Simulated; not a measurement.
## Two states of VO2

```
CELL_PARAMETERS angstrom
4.60633 0.00000 0.00000
0.00000 4.60633 0.00000
0.00000 0.00000 3.02798
ATOMIC_POSITIONS crystal
V 0.00000 0.00000 0.00000
V 0.50000 0.50000 0.50000
O 0.30400 0.30400 0.00000
O 0.69600 0.69600 0.00000
O 0.80400 0.19600 0.50000
O 0.19600 0.80400 0.50000
```

The numbers come from plane-wave PAW DFT: PBE, with U_eff = 4.09 eV on V d (all-electron-ortho-atomic projectors), 420 eV, 4×4×6 (shifted by 0, 0, 0.5 steps) k points, fermi-dirac occupations (width 0.0129 eV). Nothing was relaxed.

State A: V1 up, V2 up (collinear spin). State B: V1 up, V2 down (collinear spin).

**Question.** Which state is lower, and how do they differ?

**Answer.** State A is lower by 6.5 meV an atom at zero smearing.

```tsv
state	free energy (meV/atom)	largest moment in a small sphere (μB)	net moment (μB/cell)	gap on mesh (eV)	pressure (GPa)	largest force (eV/Å)
A	0.0	0.92	2.00	1.00	-9.8	0.28
B	6.5	0.86	0.00	1.37	-9.9	0.29
```

Origin: a known structure type with other elements, at an estimated volume, so it need not be a known compound. Caveats: an odd or shifted mesh can miss the band edges, so this level's true gap may be smaller.

Cost: of two timed runs behind this (inputs of 6 atoms), the shorter took 40 s of wall time and the longer 42 s, on one thread (processor not recorded). The program was a development build.
